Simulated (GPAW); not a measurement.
NbW:

```
Nb W
1.0
     0.00000    2.67934    2.67934
     2.67934    0.00000    2.67934
     2.67934    2.67934    0.00000
Nb W
1 1
Direct
  0.00000 0.00000 0.00000
  0.50000 0.50000 0.50000
```

The cell was built by a generator and needn't be a form met in nature.

```yaml
Program: GPAW 26.7.0
Task: relaxation of cell and atoms
Functional: BLYP
Dispersion: D3(BJ)+ATM
Potentials_or_basis: PAW data sets generated in the run's folder for this functional
Cutoff: 600 eV
Basis: pw
k_mesh: 9 × 9 × 9
Occupations: fermi-dirac, width 0.05 eV
Spin: no spin polarisation
```

At the start: pressure -5.5 GPa; volume 19.23 Å³/atom.

Task: Where does the relaxation end?

Result: Over 3 steps the energy falls by 11.2 meV/atom and the volume is 18.59 Å³/atom (-3.3 %); space group Fm-3m (No. 225, to 0.05 Å).

Step by step:
| step | energy change (eV) | largest force (eV/Å) | pressure (GPa) | volume (Å³) |
| --- | --- | --- | --- | --- |
| 1 | 0.0000 | 0.0000 | -5.52 | 38.47 |
| 2 | -0.0150 | 0.0000 | -3.25 | 37.93 |
| 3 | -0.0223 | 0.0000 | 0.13 | 37.19 |

Final structure:
```
CELL_PARAMETERS angstrom
0.00000 2.64923 2.64923
2.64923 0.00000 2.64923
2.64923 2.64923 0.00000
ATOMIC_POSITIONS crystal
Nb 0.00000 0.00000 0.00000
W 0.50000 0.50000 0.50000
```

Caveat: the real-space grid changes only in steps as the cell moves; pairwise dispersion overbinds metals, which lowers pressure and volume.

Timing: the GPAW run behind this (2 atoms in its input) took 58 s (wall time) on one thread of Intel Xeon Platinum 8488C (Sapphire Rapids). The host was shared with other jobs, which can slow a run.
